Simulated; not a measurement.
# Boron, omega (AlB2-type) under r²SCAN: structure, energy and stiffness, part 2 of 2

What does r²SCAN give for boron in the omega (AlB2-type) structure? We relax it, solve it on a dense k-mesh, then scale the cell to 7 volumes from 88 to 112 % of the relaxed one and try a fit of the equation of state. Spin polarisation is left out. The k-meshes are 11×11×15 for the relaxation; 17×17×15 for the dense run; 14×14×12 for the volumes.

DFT, r2SCAN, plane waves (500 eV) with PAW, scalar-relativistic. The steps go on from the part before.

## 3. The energy on a finer k-mesh

File input.yaml:

```yaml
crystal:
  lattice:
    - [2.8591632103, 0.0, 0.0]
    - [-1.4295816051, 2.4761079736, 0.0]
    - [0.0, 0.0, 2.8356238873]
  atoms:
    - { symbol: B, position: [0.0, 0.0, 0.0] }
    - { symbol: B, position: [0.3333333333, 0.6666666667, 0.5] }
    - { symbol: B, position: [0.6666666667, 0.3333333333, 0.5] }
hamiltonian:
  xc: r2scan
  pseudopotentials:
    kind: paw
    paw:
      B: "pseudopotentials/B.paw"
basis:
  ecutwfc: 500
  fft_grid_basis: typed
kpoints:
  mp_grid: { grid: [17, 17, 15], shift: [0, 0, 0] }
magnetization:
  spin_polarized: false
scf:
  occupations: { method: fermi_dirac, width: 0.1 }
output:
  write_density: true
  write_potential: true
  elf: true
  volumetric_format: npy
```

On the command line:

```
$ dft run input.yaml --threads 1 --pin off --max-ram 3584MiB --backend cpu --events-out ev --progress --plain --runs-dir out
```

The program printed, cut to the lines that bear on the results:

```text
[...]
Pseudopotentials: kind: paw
Pseudopotential: B, paw, valence charge 3, recommended cutoff 500 eV (meta_gga), <dir>
Functional definition: r2SCAN
[...]
Crystal: 3 atoms, lattice volume = 20.075 Å³
Basis set: ecut = 500 eV, 527 PW (Γ), exchange–correlation on 96×96×96 points (64 copies of the dense FFT grid, shifted against one another)
Bands: 9, of which v1, the nominal top of the filled ones, is band 5 counted from 1 (4 counted from 0)
Symmetry: 24 space group operations
Space group: P6/mmm (ITA 191), of the structure as read, at distance tolerance 2.7e-5 Å
k-points: 264 of 4335
[...]
SCF iter   1: F=—  HF=-466.231199 eV  |F-HF|=—  |Δ(HF+E_count)|=         —  Δρ=8.75e-3  dr2=1.20e-2  dr2_τ=3.15e-1  ethr=1.77e-3  ⟨swp⟩=4.7  Hψ=15049  notcnv=0
[...]
SCF iter   6: F=-466.321739 eV  HF=-466.321739 eV  |F-HF|=4.96e-9  |Δ(HF+E_count)|=   1.61e-7  Δρ=7.20e-6  dr2=6.37e-9  dr2_τ=1.27e-10  ethr=1.11e-9  ⟨swp⟩=1.8  Hψ=8705  notcnv=0
[...]
SCF converged after 6 iterations
Free energy (F): -466.321739 eV
[...]
E sigma→0 (E₀):  -466.315022 eV
Entropy (-TS):   -0.013433 eV (-4.478 meV/atom)
Fermi energy:    11.659790 eV
[...]
--- Band table (eV; the first three rows and the last of 264) ---
  k-point 0: bands = ["-6.3778", "7.0545", "10.5580", "10.5580", "12.6567", "12.6567", "13.8425", "21.9552", "22.1608"]
[...]
```

Run time: 7.8 s. Hardware: 1 thread of Intel Xeon Platinum 8259CL at 2.50GHz (Skylake/Cascade Lake), shared host; peak memory 0.56 GiB.

Density in a lattice plane of the grid's cell (edges 2.86 and 2.86 Å, at 0.500 of the third edge), which holds B.

Values in e/Å³, 12 rows by 12 columns:
```
0.19 0.25 0.36 0.54 0.76 0.92 0.92 0.76 0.53 0.36 0.25 0.19
0.27 0.36 0.51 0.68 0.79 0.83 0.82 0.69 0.50 0.36 0.27 0.25
0.41 0.54 0.68 0.69 0.53 0.56 0.72 0.69 0.53 0.42 0.36 0.36
0.62 0.76 0.79 0.53 0.26 0.53 0.79 0.76 0.62 0.53 0.50 0.53
0.84 0.92 0.83 0.56 0.53 0.82 0.92 0.85 0.76 0.69 0.69 0.76
0.93 0.92 0.82 0.72 0.79 0.92 0.95 0.92 0.79 0.72 0.82 0.92
0.84 0.76 0.69 0.69 0.76 0.85 0.92 0.82 0.53 0.56 0.83 0.92
0.62 0.53 0.50 0.53 0.62 0.76 0.79 0.53 0.26 0.53 0.79 0.76
0.41 0.36 0.36 0.42 0.53 0.69 0.72 0.56 0.53 0.69 0.68 0.54
0.27 0.25 0.27 0.36 0.50 0.69 0.82 0.83 0.79 0.68 0.51 0.36
0.19 0.19 0.25 0.36 0.53 0.76 0.92 0.92 0.76 0.54 0.36 0.25
0.16 0.19 0.27 0.41 0.62 0.84 0.93 0.84 0.62 0.41 0.27 0.19
```
Columns run along the first of these edges and rows up along the second, over one cell in 12 and 12 even steps from the bottom left corner. Atoms in the plane (fractional): B at (0.33, 0.67), B at (0.67, 0.33).

ELF in the same plane.

Values, 12 rows by 12 columns:
```
0.07 0.16 0.34 0.57 0.73 0.80 0.80 0.74 0.59 0.35 0.16 0.08
0.20 0.34 0.47 0.51 0.46 0.45 0.50 0.55 0.51 0.35 0.21 0.16
0.46 0.57 0.51 0.25 0.07 0.09 0.28 0.54 0.59 0.46 0.35 0.35
0.72 0.73 0.46 0.07 0.02 0.08 0.46 0.73 0.73 0.59 0.51 0.59
0.86 0.80 0.45 0.09 0.08 0.43 0.78 0.85 0.73 0.54 0.55 0.74
0.89 0.80 0.50 0.28 0.46 0.78 0.88 0.78 0.46 0.28 0.50 0.80
0.86 0.74 0.55 0.54 0.73 0.85 0.78 0.43 0.08 0.09 0.45 0.80
0.72 0.59 0.51 0.59 0.73 0.73 0.46 0.08 0.02 0.07 0.46 0.73
0.46 0.35 0.35 0.46 0.59 0.54 0.28 0.09 0.07 0.25 0.51 0.57
0.20 0.16 0.21 0.35 0.51 0.55 0.50 0.45 0.46 0.51 0.47 0.34
0.07 0.08 0.16 0.35 0.59 0.74 0.80 0.80 0.73 0.57 0.34 0.16
0.04 0.07 0.20 0.46 0.72 0.86 0.89 0.86 0.72 0.46 0.20 0.07
```
Columns run along the first of these edges and rows up along the second, over one cell in 12 and 12 even steps from the bottom left corner. Atoms in the plane (fractional): B at (0.33, 0.67), B at (0.67, 0.33).

Both are smooth fields of the valence electrons: close to the nuclei they are not physical.

Maxima of ELF outside the ion cores: 0.89 on the B–B line, 0.8 Å from B.

## 4. The cell scaled to 88 % of its volume

File input.yaml:

```yaml
crystal:
  lattice:
    - [2.739890276, 0.0, 0.0]
    - [-1.369945138, 2.3728145826, 0.0]
    - [0.0, 0.0, 2.7173329202]
  atoms:
    - { symbol: B, position: [0.0, 0.0, 0.0] }
    - { symbol: B, position: [0.3333333333, 0.6666666667, 0.5] }
    - { symbol: B, position: [0.6666666667, 0.3333333333, 0.5] }
hamiltonian:
  xc: r2scan
  pseudopotentials:
    kind: paw
    paw:
      B: "pseudopotentials/B.paw"
basis:
  ecutwfc: 500
  fft_grid_basis: typed
kpoints:
  mp_grid: { grid: [14, 14, 12], shift: [0, 0, 0] }
magnetization:
  spin_polarized: false
scf:
  occupations: { method: fermi_dirac, width: 0.1 }
  lower_state_search: "off"
output:
  stress: true
```

On the command line:

```
$ dft run input.yaml --threads 1 --pin off --max-ram 3584MiB --backend cpu --events-out ev --progress --plain --runs-dir out
```

The program printed, cut to the lines that bear on the results:

```text
[...]
Pseudopotentials: kind: paw
Pseudopotential: B, paw, valence charge 3, recommended cutoff 500 eV (meta_gga), <dir>
Functional definition: r2SCAN
[...]
Crystal: 3 atoms, lattice volume = 17.666 Å³
Basis set: ecut = 500 eV, 405 PW (Γ), exchange–correlation on 80×80×80 points (64 copies of the dense FFT grid, shifted against one another)
Bands: 9, of which v1, the nominal top of the filled ones, is band 5 counted from 1 (4 counted from 0)
Symmetry: 24 space group operations
Space group: P6/mmm (ITA 191), of the structure as read, at distance tolerance 2.6e-5 Å
k-points: 168 of 2352
[...]
SCF iter   1: F=-466.065029 eV  HF=-465.973397 eV  |F-HF|=9.16e-2  |Δ(HF+E_count)|=         —  Δρ=7.93e-3  dr2=3.73e-3  dr2_τ=4.26e-1  ethr=1.77e-3  ⟨swp⟩=4.8  Hψ=9715  notcnv=0
[...]
SCF iter   7: F=-466.074903 eV  HF=-466.074903 eV  |F-HF|=2.98e-8  |Δ(HF+E_count)|=   2.93e-7  Δρ=2.10e-5  dr2=4.27e-8  dr2_τ=2.23e-9  ethr=1.11e-9  ⟨swp⟩=4.1  Hψ=4476  notcnv=0
[...]
SCF converged after 7 iterations
Free energy (F): -466.074903 eV
[...]
E sigma→0 (E₀):  -466.069105 eV
Entropy (-TS):   -0.011595 eV (-3.865 meV/atom)
Fermi energy:    13.514969 eV
[...]
--- Stress (GPa, compression-positive) ---
       43.932157       0.000000       0.000000
        0.000000      43.932157       0.000000
        0.000000       0.000000      22.020648
  P = ⅓ Tr σ = 36.6283 GPa (366.283 kbar)
```

It took 6.3 s on 1 thread of Intel Xeon Platinum 8259CL at 2.50GHz (Skylake/Cascade Lake), shared host; peak memory 0.52 GiB.

## 5. The cell scaled to 92 % of its volume

Edit input.yaml of step 4 so:

```diff
@@ -2,5 +2,5 @@
   lattice:
-    - [2.739890276, 0.0, 0.0]
-    - [-1.369945138, 2.3728145826, 0.0]
-    - [0.0, 0.0, 2.7173329202]
+    - [2.7807901906, 0.0, 0.0]
+    - [-1.3903950953, 2.4082349477, 0.0]
+    - [0.0, 0.0, 2.7578961082]
   atoms:
@@ -27 +27,5 @@
   stress: true
+  write_density: true
+  write_potential: true
+  elf: true
+  volumetric_format: npy
```

On the command line:

```
$ dft run input.yaml --threads 1 --pin off --max-ram 3584MiB --backend cpu --events-out ev --progress --plain --runs-dir out
```

The program printed, cut to the lines that bear on the results:

```text
[...]
Pseudopotentials: kind: paw
Pseudopotential: B, paw, valence charge 3, recommended cutoff 500 eV (meta_gga), <dir>
Functional definition: r2SCAN
[...]
Crystal: 3 atoms, lattice volume = 18.469 Å³
Basis set: ecut = 500 eV, 467 PW (Γ), exchange–correlation on 96×96×96 points (64 copies of the dense FFT grid, shifted against one another)
Bands: 9, of which v1, the nominal top of the filled ones, is band 5 counted from 1 (4 counted from 0)
Symmetry: 24 space group operations
Space group: P6/mmm (ITA 191), of the structure as read, at distance tolerance 2.6e-5 Å
k-points: 168 of 2352
[...]
SCF iter   1: F=-466.210479 eV  HF=-466.122274 eV  |F-HF|=8.82e-2  |Δ(HF+E_count)|=         —  Δρ=8.10e-3  dr2=5.92e-3  dr2_τ=3.84e-1  ethr=1.77e-3  ⟨swp⟩=4.8  Hψ=9727  notcnv=0
[...]
SCF iter   6: F=-466.220766 eV  HF=-466.220766 eV  |F-HF|=9.30e-8  |Δ(HF+E_count)|=   7.57e-7  Δρ=3.15e-5  dr2=8.93e-8  dr2_τ=3.56e-9  ethr=1.11e-9  ⟨swp⟩=7.3  Hψ=9541  notcnv=0
[...]
SCF converged after 6 iterations
Free energy (F): -466.220766 eV
[...]
E sigma→0 (E₀):  -466.214825 eV
Entropy (-TS):   -0.011883 eV (-3.961 meV/atom)
Fermi energy:    12.834442 eV
[...]
--- Stress (GPa, compression-positive) ---
       26.640440       0.000000       0.000000
        0.000000      26.640440       0.000000
        0.000000       0.000000      12.831092
  P = ⅓ Tr σ = 22.0373 GPa (220.373 kbar)
--- Band table (eV; the first three rows and the last of 168) ---
  k-point 0: bands = ["-6.0775", "7.8943", "11.6862", "11.6862", "13.8544", "13.8544", "15.6244", "23.9055", "24.1299"]
[...]
```

Run time: 8.3 s. Hardware: 1 thread of Intel Xeon Platinum 8259CL at 2.50GHz (Skylake/Cascade Lake), shared host; peak memory 0.55 GiB.

## 6. The cell scaled to 96 % of its volume

Edit input.yaml of step 5 so:

```diff
@@ -2,5 +2,5 @@
   lattice:
-    - [2.7807901906, 0.0, 0.0]
-    - [-1.3903950953, 2.4082349477, 0.0]
-    - [0.0, 0.0, 2.7578961082]
+    - [2.8205211326, 0.0, 0.0]
+    - [-1.4102605663, 2.4426429528, 0.0]
+    - [0.0, 0.0, 2.7972999477]
   atoms:
```

On the command line:

```
$ dft run input.yaml --threads 1 --pin off --max-ram 3584MiB --backend cpu --events-out ev --progress --plain --runs-dir out
```

The program printed, cut to the lines that bear on the results:

```text
[...]
Pseudopotentials: kind: paw
Pseudopotential: B, paw, valence charge 3, recommended cutoff 500 eV (meta_gga), <dir>
Functional definition: r2SCAN
[...]
Crystal: 3 atoms, lattice volume = 19.272 Å³
Basis set: ecut = 500 eV, 491 PW (Γ), exchange–correlation on 96×96×96 points (64 copies of the dense FFT grid, shifted against one another)
Bands: 9, of which v1, the nominal top of the filled ones, is band 5 counted from 1 (4 counted from 0)
Symmetry: 24 space group operations
Space group: P6/mmm (ITA 191), of the structure as read, at distance tolerance 2.7e-5 Å
k-points: 168 of 2352
[...]
SCF iter   1: F=-466.289103 eV  HF=-466.205605 eV  |F-HF|=8.35e-2  |Δ(HF+E_count)|=         —  Δρ=8.41e-3  dr2=9.03e-3  dr2_τ=3.47e-1  ethr=1.77e-3  ⟨swp⟩=4.7  Hψ=9629  notcnv=0
[...]
SCF iter   6: F=-466.300057 eV  HF=-466.300057 eV  |F-HF|=1.75e-8  |Δ(HF+E_count)|=   3.96e-7  Δρ=1.25e-5  dr2=1.59e-8  dr2_τ=4.11e-10  ethr=1.11e-9  ⟨swp⟩=6.9  Hψ=8955  notcnv=0
[...]
SCF converged after 6 iterations
Free energy (F): -466.300057 eV
[...]
E sigma→0 (E₀):  -466.293915 eV
Entropy (-TS):   -0.012285 eV (-4.095 meV/atom)
Fermi energy:    12.203564 eV
[...]
--- Stress (GPa, compression-positive) ---
       12.296957      -0.000000       0.000000
        0.000000      12.296957       0.000000
        0.000000       0.000000       5.351822
  P = ⅓ Tr σ = 9.9819 GPa (99.819 kbar)
--- Band table (eV; the first three rows and the last of 168) ---
  k-point 0: bands = ["-6.2356", "7.4594", "11.1006", "11.1006", "13.2337", "13.2337", "14.7084", "22.9907", "23.0087"]
[...]
```

It took 8.2 s on 1 thread of Intel Xeon Platinum 8259CL at 2.50GHz (Skylake/Cascade Lake), shared host; peak memory 0.55 GiB.

## 7. The cell scaled to 100 % of its volume

Edit input.yaml of step 6 so:

```diff
@@ -2,5 +2,5 @@
   lattice:
-    - [2.8205211326, 0.0, 0.0]
-    - [-1.4102605663, 2.4426429528, 0.0]
-    - [0.0, 0.0, 2.7972999477]
+    - [2.8591632103, 0.0, 0.0]
+    - [-1.4295816051, 2.4761079736, 0.0]
+    - [0.0, 0.0, 2.8356238873]
   atoms:
```

On the command line:

```
$ dft run input.yaml --threads 1 --pin off --max-ram 3584MiB --backend cpu --events-out ev --progress --plain --runs-dir out
```

The program printed, cut to the lines that bear on the results:

```text
[...]
Pseudopotentials: kind: paw
Pseudopotential: B, paw, valence charge 3, recommended cutoff 500 eV (meta_gga), <dir>
Functional definition: r2SCAN
[...]
Crystal: 3 atoms, lattice volume = 20.075 Å³
Basis set: ecut = 500 eV, 527 PW (Γ), exchange–correlation on 96×96×96 points (64 copies of the dense FFT grid, shifted against one another)
Bands: 9, of which v1, the nominal top of the filled ones, is band 5 counted from 1 (4 counted from 0)
Symmetry: 24 space group operations
Space group: P6/mmm (ITA 191), of the structure as read, at distance tolerance 2.7e-5 Å
k-points: 168 of 2352
[...]
SCF iter   1: F=-466.313113 eV  HF=-466.234241 eV  |F-HF|=7.89e-2  |Δ(HF+E_count)|=         —  Δρ=8.51e-3  dr2=1.13e-2  dr2_τ=3.14e-1  ethr=1.77e-3  ⟨swp⟩=4.7  Hψ=9564  notcnv=0
[...]
SCF iter   6: F=-466.324306 eV  HF=-466.324306 eV  |F-HF|=4.95e-9  |Δ(HF+E_count)|=   1.49e-7  Δρ=7.43e-6  dr2=7.12e-9  dr2_τ=1.39e-10  ethr=1.11e-9  ⟨swp⟩=6.6  Hψ=8797  notcnv=0
[...]
SCF converged after 6 iterations
Free energy (F): -466.324306 eV
[...]
E sigma→0 (E₀):  -466.317927 eV
Entropy (-TS):   -0.012760 eV (-4.253 meV/atom)
Fermi energy:    11.616757 eV
[...]
--- Stress (GPa, compression-positive) ---
        0.381816      -0.000000       0.000000
       -0.000000       0.381816       0.000000
        0.000000       0.000000      -0.739891
  P = ⅓ Tr σ = 0.0079 GPa (0.079 kbar)
--- Band table (eV; the first three rows and the last of 168) ---
  k-point 0: bands = ["-6.3790", "7.0556", "10.5559", "10.5559", "12.6564", "12.6564", "13.8413", "21.9555", "22.1596"]
[...]
```

Wall time 9.4 s (1 thread of Intel Xeon Platinum 8259CL at 2.50GHz (Skylake/Cascade Lake), shared host); peak memory 0.56 GiB.

## 8. The cell scaled to 104 % of its volume

Edit input.yaml of step 7 so:

```diff
@@ -2,5 +2,5 @@
   lattice:
-    - [2.8591632103, 0.0, 0.0]
-    - [-1.4295816051, 2.4761079736, 0.0]
-    - [0.0, 0.0, 2.8356238873]
+    - [2.8967880935, 0.0, 0.0]
+    - [-1.4483940468, 2.5086920784, 0.0]
+    - [0.0, 0.0, 2.8729390071]
   atoms:
```

On the command line:

```
$ dft run input.yaml --threads 1 --pin off --max-ram 3584MiB --backend cpu --events-out ev --progress --plain --runs-dir out
```

The program printed, cut to the lines that bear on the results:

```text
[...]
Pseudopotentials: kind: paw
Pseudopotential: B, paw, valence charge 3, recommended cutoff 500 eV (meta_gga), <dir>
Functional definition: r2SCAN
[...]
Crystal: 3 atoms, lattice volume = 20.878 Å³
Basis set: ecut = 500 eV, 527 PW (Γ), exchange–correlation on 96×96×96 points (64 copies of the dense FFT grid, shifted against one another)
Bands: 9, of which v1, the nominal top of the filled ones, is band 5 counted from 1 (4 counted from 0)
Symmetry: 24 space group operations
Space group: P6/mmm (ITA 191), of the structure as read, at distance tolerance 2.8e-5 Å
k-points: 168 of 2352
[...]
SCF iter   1: F=-466.292038 eV  HF=-466.217396 eV  |F-HF|=7.46e-2  |Δ(HF+E_count)|=         —  Δρ=8.41e-3  dr2=1.26e-2  dr2_τ=2.85e-1  ethr=1.77e-3  ⟨swp⟩=4.5  Hψ=9459  notcnv=0
[...]
SCF iter   6: F=-466.303014 eV  HF=-466.303014 eV  |F-HF|=1.57e-9  |Δ(HF+E_count)|=   8.06e-8  Δρ=5.50e-6  dr2=5.01e-9  dr2_τ=8.92e-11  ethr=1.11e-9  ⟨swp⟩=9.1  Hψ=10219  notcnv=0
[...]
SCF converged after 6 iterations
Free energy (F): -466.303014 eV
[...]
E sigma→0 (E₀):  -466.296387 eV
Entropy (-TS):   -0.013254 eV (-4.418 meV/atom)
Fermi energy:    11.069163 eV
[...]
--- Stress (GPa, compression-positive) ---
       -9.517970       0.000000      -0.000000
        0.000000      -9.517970       0.000000
       -0.000000       0.000000      -5.695128
  P = ⅓ Tr σ = -8.2437 GPa (-82.437 kbar)
--- Band table (eV; the first three rows and the last of 168) ---
  k-point 0: bands = ["-6.5094", "6.6797", "10.0480", "10.0480", "12.1181", "12.1181", "13.0205", "20.9638", "21.4002"]
[...]
```

Run time: 8.3 s. Hardware: 1 thread of Intel Xeon Platinum 8259CL at 2.50GHz (Skylake/Cascade Lake), shared host; peak memory 0.56 GiB.

## 9. The cell scaled to 108 % of its volume

Edit input.yaml of step 8 so:

```diff
@@ -2,5 +2,5 @@
   lattice:
-    - [2.8967880935, 0.0, 0.0]
-    - [-1.4483940468, 2.5086920784, 0.0]
-    - [0.0, 0.0, 2.8729390071]
+    - [2.9334601903, 0.0, 0.0]
+    - [-1.4667300951, 2.5404510458, 0.0]
+    - [0.0, 0.0, 2.9093091847]
   atoms:
@@ -27,5 +27 @@
   stress: true
-  write_density: true
-  write_potential: true
-  elf: true
-  volumetric_format: npy
```

On the command line:

```
$ dft run input.yaml --threads 1 --pin off --max-ram 3584MiB --backend cpu --events-out ev --progress --plain --runs-dir out
```

The program printed, cut to the lines that bear on the results:

```text
[...]
Pseudopotentials: kind: paw
Pseudopotential: B, paw, valence charge 3, recommended cutoff 500 eV (meta_gga), <dir>
Functional definition: r2SCAN
[...]
Crystal: 3 atoms, lattice volume = 21.681 Å³
Basis set: ecut = 500 eV, 551 PW (Γ), exchange–correlation on 96×96×96 points (64 copies of the dense FFT grid, shifted against one another)
Bands: 9, of which v1, the nominal top of the filled ones, is band 5 counted from 1 (4 counted from 0)
Symmetry: 24 space group operations
Space group: P6/mmm (ITA 191), of the structure as read, at distance tolerance 2.8e-5 Å
k-points: 168 of 2352
[...]
SCF iter   1: F=-466.233531 eV  HF=-466.162875 eV  |F-HF|=7.07e-2  |Δ(HF+E_count)|=         —  Δρ=8.22e-3  dr2=1.32e-2  dr2_τ=2.60e-1  ethr=1.77e-3  ⟨swp⟩=4.5  Hψ=9409  notcnv=0
[...]
SCF iter   6: F=-466.244065 eV  HF=-466.244065 eV  |F-HF|=6.71e-10  |Δ(HF+E_count)|=   4.80e-8  Δρ=5.13e-6  dr2=5.08e-9  dr2_τ=9.58e-11  ethr=1.11e-9  ⟨swp⟩=4.3  Hψ=4516  notcnv=0
[...]
SCF converged after 6 iterations
Free energy (F): -466.244065 eV
[...]
E sigma→0 (E₀):  -466.237209 eV
Entropy (-TS):   -0.013712 eV (-4.571 meV/atom)
Fermi energy:    10.556397 eV
[...]
--- Stress (GPa, compression-positive) ---
      -17.734415       0.000000       0.000000
       -0.000000     -17.734415       0.000000
        0.000000       0.000000      -9.715528
  P = ⅓ Tr σ = -15.0615 GPa (-150.615 kbar)
```

Run time: 5.7 s. Hardware: 1 thread of Intel Xeon Platinum 8259CL at 2.50GHz (Skylake/Cascade Lake), shared host; peak memory 0.57 GiB.

## 10. The cell scaled to 112 % of its volume

Edit input.yaml of step 9 so:

```diff
@@ -2,5 +2,5 @@
   lattice:
-    - [2.9334601903, 0.0, 0.0]
-    - [-1.4667300951, 2.5404510458, 0.0]
-    - [0.0, 0.0, 2.9093091847]
+    - [2.9692376211, 0.0, 0.0]
+    - [-1.4846188105, 2.5714352097, 0.0]
+    - [0.0, 0.0, 2.944792062]
   atoms:
```

On the command line:

```
$ dft run input.yaml --threads 1 --pin off --max-ram 3584MiB --backend cpu --events-out ev --progress --plain --runs-dir out
```

The program printed, cut to the lines that bear on the results:

```text
[...]
Pseudopotentials: kind: paw
Pseudopotential: B, paw, valence charge 3, recommended cutoff 500 eV (meta_gga), <dir>
Functional definition: r2SCAN
[...]
Crystal: 3 atoms, lattice volume = 22.484 Å³
Basis set: ecut = 500 eV, 575 PW (Γ), exchange–correlation on 96×96×96 points (64 copies of the dense FFT grid, shifted against one another)
Bands: 9, of which v1, the nominal top of the filled ones, is band 5 counted from 1 (4 counted from 0)
Symmetry: 24 space group operations
Space group: P6/mmm (ITA 191), of the structure as read, at distance tolerance 2.8e-5 Å
k-points: 168 of 2352
[...]
SCF iter   1: F=-466.144082 eV  HF=-466.077259 eV  |F-HF|=6.68e-2  |Δ(HF+E_count)|=         —  Δρ=7.99e-3  dr2=1.34e-2  dr2_τ=2.37e-1  ethr=1.77e-3  ⟨swp⟩=4.5  Hψ=9398  notcnv=0
[...]
SCF iter   6: F=-466.154040 eV  HF=-466.154040 eV  |F-HF|=3.97e-10  |Δ(HF+E_count)|=   1.75e-8  Δρ=5.48e-6  dr2=6.32e-9  dr2_τ=1.26e-10  ethr=1.11e-9  ⟨swp⟩=4.3  Hψ=4518  notcnv=0
[...]
SCF converged after 6 iterations
Free energy (F): -466.154040 eV
[...]
E sigma→0 (E₀):  -466.146999 eV
Entropy (-TS):   -0.014081 eV (-4.694 meV/atom)
Fermi energy:    10.074569 eV
[...]
--- Stress (GPa, compression-positive) ---
      -24.535207      -0.000000       0.000000
       -0.000000     -24.535207       0.000000
        0.000000       0.000000     -12.968625
  P = ⅓ Tr σ = -20.6797 GPa (-206.797 kbar)
```

Wall time 5.9 s (1 thread of Intel Xeon Platinum 8259CL at 2.50GHz (Skylake/Cascade Lake), shared host); peak memory 0.56 GiB.

## 11. The equation of state

All volumes keep the relaxed shape and fractional coordinates.

| V (Å³/atom) | E − E₀ (meV/atom) | P from the stress (GPa) | P from the fit (GPa) |
| --- | --- | --- | --- |
| 5.889 | 82.9 | 36.63 | 36.66 |
| 6.156 | 34.4 | 22.04 | 22.00 |
| 6.424 | 8.0 | 9.98 | 9.92 |
| 6.692 | 0.0 | 0.01 | -0.04 |
| 6.959 | 7.2 | -8.24 | -8.28 |
| 7.227 | 26.9 | -15.06 | -15.10 |
| 7.495 | 57.0 | -20.68 | -20.75 |

Fit (Birch-Murnaghan, third order): V₀ = 6.691 Å³/atom, B₀ = 226 GPa, B₀′ = 3.7, largest residual 0.02 meV/atom.

## 12. What came out

The summary covers parts 1 to 2.

| quantity | value |
| --- | --- |
| space group (spins left aside) | P6/mmm (No. 191) |
| conventional cell | a = 2.859 Å, c = 2.836 Å (c/a = 0.992) |
| volume | 6.692 Å³/atom |
| shortest distance | 1.651 Å |
| gap on the mesh | none (levels filled in part) |
| relative to alpha-rhombohedral (B12) | +1116 meV/atom |
| highest ELF outside the cores | 0.89, 0.84 Å from the nearest atom |
| V₀, B₀, B₀′ | 6.691 Å³/atom, 226 GPa, 3.7 |

**Reading.** From the guessed start the volume grew by 2.1 % in 19 steps. It lies 1116 meV/atom above the element's reference form at the same level (alpha-rhombohedral (B12), from a run of its own), so it is far from stable. No gap shows: it is a metal or semimetal at this level. B₀ comes out at 226 GPa; letting shape and positions relax at each volume could only lower it. Relaxation kept the symmetry; phonons were not checked.
